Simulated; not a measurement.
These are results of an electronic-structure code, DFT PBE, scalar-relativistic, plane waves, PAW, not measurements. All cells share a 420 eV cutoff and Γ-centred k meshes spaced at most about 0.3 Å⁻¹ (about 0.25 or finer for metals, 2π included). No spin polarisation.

The zero of energy is the elements' standard structures at the same level (N₂ as a molecule); no fitted shifts are applied.

These are static total energies at zero pressure. The comparison covers the computed candidates alone.

A search for LaAl3N2 gave 8 distinct relaxed structures. Coordination counts N atoms around Al and La (those within 1.25 times the shortest such distance or 1.15 times the sum of covalent radii, 1.27 where that leaves under three; a plus sign parts nearer from farther groups; the shortest distance is added where it exceeds 1.18 times the sum of covalent radii; a slash parts the counts of unlike sites). Cells relaxed within their symmetry can be saddle points.

Question: Which structure of LaAl3N2 came out lowest?

Answer: The one with space group P3m1 (No. 156), reached from: a cell proposed by chemical analogy. It has a = 3.145 Å, c = 10.570 Å, 15.1 Å³/atom, no gap on the mesh. Around La lie 3 N at 2.76 Å, 6 La at 3.14 Å and 6 Al at 3.30–3.34 Å; around Al on its first site lie 4 N at 1.89–1.94 Å, 9 Al at 3.14–3.15 Å and 3 La at 3.30 Å; Al on its second site has 3 N at 1.94 Å and 12 Al at 3.04–3.15 Å; N on its first site has 4 Al at 1.89–1.94 Å, 9 N at 3.14–3.15 Å and 12 Al at 3.61–3.69 Å; 2 more sites not described. Its energy over the elements is −0.71 eV/atom. A negative formation energy is needed for stability but isn't enough: competing phases decide. An observed structure of this formula, if there is one, may be missing.

Space group P3m1 (No. 156). a = 3.145 Å, b = 3.145 Å, c = 10.570 Å, α = 90.00°, β = 90.00°, γ = 120.00°
| atom | site | symmetry | x | y | z |
| --- | --- | --- | --- | --- | --- |
| La | 1a | 3m. | 0.0000 | 0.0000 | 0.9773 |
| Al | 1c | 3m. | 0.6667 | 0.3333 | 0.2383 |
| Al | 1a | 3m. | 0.0000 | 0.0000 | 0.4813 |
| Al | 1b | 3m. | 0.3333 | 0.6667 | 0.7124 |
| N | 1c | 3m. | 0.6667 | 0.3333 | 0.4173 |
| N | 1b | 3m. | 0.3333 | 0.6667 | 0.1735 |

Question: How much higher is the Immm structure with 15.8 Å³/atom and coordination La 2, Al 2+2/2+8 from 3.5 Å (reached from: CsLi2Br3 type (Immm))?

Answer: 0.30 eV/atom. It has no gap on its mesh.

Question: How much higher is the Cm structure with 16.7 Å³/atom and coordination La 2, Al 2/3 (reached from: Dy2GaCu3 type (Cm))?

Answer: 217 meV/atom. It has no gap on its mesh.

Some structure types and database cells were kept out of the candidates from the start, so a known form may be missing.
